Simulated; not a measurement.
Method: DFT PBE, scalar-relativistic, plane waves, PAW. All cells share a 420 eV cutoff and Γ-centred k meshes spaced at most about 0.3 Å⁻¹ (about 0.25 or finer for metals, 2π included). No spin polarisation.

Temperature and zero-point effects are left out.

Two forms of Si2As2O were relaxed alike.

A. Space group P4/nmm (No. 129), tetragonal, a = 4.315 Å, c = 10.375 Å. Si on a site of symmetry -4m2 is surrounded by 4 O at 2.30 Å and 4 As at 2.66 Å; around Si on a site of symmetry 4mm lie 5 As at 2.45–2.47 Å; around As on a site of symmetry -4m2 lie 4 Si at 2.45 Å and 4 As at 3.05 Å; around As on a site of symmetry 4mm lie 1 O at 2.35 Å, 1 Si at 2.47 Å and 4 Si at 2.66 Å; O has 4 Si at 2.30 Å and 1 As at 2.35 Å.

B. Space group P6/mmm (No. 191), hexagonal, a = 4.333 Å, c = 5.197 Å. Si is surrounded by 3 O at 2.50 Å, 3 Si at 2.50 Å and 2 As at 2.60 Å; around As lie 3 As at 2.50 Å and 2 Si at 2.60 Å; around O lie 6 Si at 2.50 Å (long against the sum of covalent radii).

Question: Which would you expect to be lower, and how large is the difference?

Answer: A is lower, by 14 meV/atom. A has space group P4/nmm (No. 129), 19.3 Å³/atom and no gap on its mesh; B has space group P6/mmm (No. 191), 16.9 Å³/atom and no gap. Counting As or Si atoms around O (for each partner element, those within 1.25 times its shortest distance or 1.15 times the sum of covalent radii, where it is the nearest in units of that sum or under 1.3; the shortest distance is added where it exceeds 1.18 times the sum of covalent radii), A has O 5 from 2.3 Å and B has O 6 from 2.5 Å. B holds Si–Si nets (shortest 2.50 Å) and As–As nets (shortest 2.50 Å); in A the shortest Si–Si distance is 3.05 Å and the shortest As–As distance is 3.05 Å. The lower one is the more open, so pressure narrows the difference. Even the lower one lies +0.19 eV/atom against the reference forms of the elements (uncorrected), so neither is stable at this level. Both come from invented guesses. The lowest form computed isn't among them: it has space group P6/mmm (No. 191), 17.1 Å³/atom and lies 0.49 eV/atom below the best shown.

For metals, differences of a few meV/atom aren't resolved. Cells relaxed within their symmetry can be saddle points. Some candidate types were left out of the draw beforehand, so a known form may be missing.
